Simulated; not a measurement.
**Kick test of a cell of ZnO**

The structure comes from a generated guess, relaxed at this level; another structure or a mixture of phases may lie lower.

Level of theory: DFT PBE, scalar-relativistic, plane waves, PAW. Plane waves to 420 eV, a k mesh through Γ of 6×6×6 on the computed 8-atom cell and Gaussian smearing (0.02 eV); no spin polarisation.

The cell below (8 atoms, space group I-43m (No. 217)) is relaxed within its symmetry.

```
CELL_PARAMETERS angstrom
-3.13504 3.13504 3.13504
3.13504 -3.13504 3.13504
3.13504 3.13504 -3.13504
ATOMIC_POSITIONS crystal
Zn 0.32953 0.32953 0.32953
Zn 0.00000 0.00000 0.67047
Zn 0.00000 0.67047 0.00000
Zn 0.67047 0.00000 0.00000
O 0.67626 0.67626 0.67626
O 0.00000 0.00000 0.32374
O 0.00000 0.32374 0.00000
O 0.32374 0.00000 0.00000
```

For the test it was strained at random (σ = 1.5 % a component), the atoms were moved at random (σ = 0.10 Å), and all was relaxed again on a coarse 4×4×4 mesh (in the run’s order of axes) with 0.10 eV smearing, with no symmetry imposed.

Question: Is the structure stable against such a distortion?

Answer: It returns, within 1 meV/atom of the unmoved cell on that mesh and with the same symmetry when read at 0.1 Å (P1 at 0.01 Å, so small strains and shifts remain). No instability shows in this cell; modes of other wave vectors, which need another repeat, aren't tested.

Wall time of the runs with 8 atoms in the input, where recorded: PBE single point, 3.4 s; PBE cell relaxation (2 runs), 18 to 98 s each. They ran on one thread of Arm Neoverse V2. Launch command: `dft run input.yaml --threads 1 --pin off --max-ram 2560MiB --backend cpu --events-out ev --progress --plain --runs-dir out`. Each time covers all that its run computed. The hosts were shared, so the times are rough. The program was a development build.
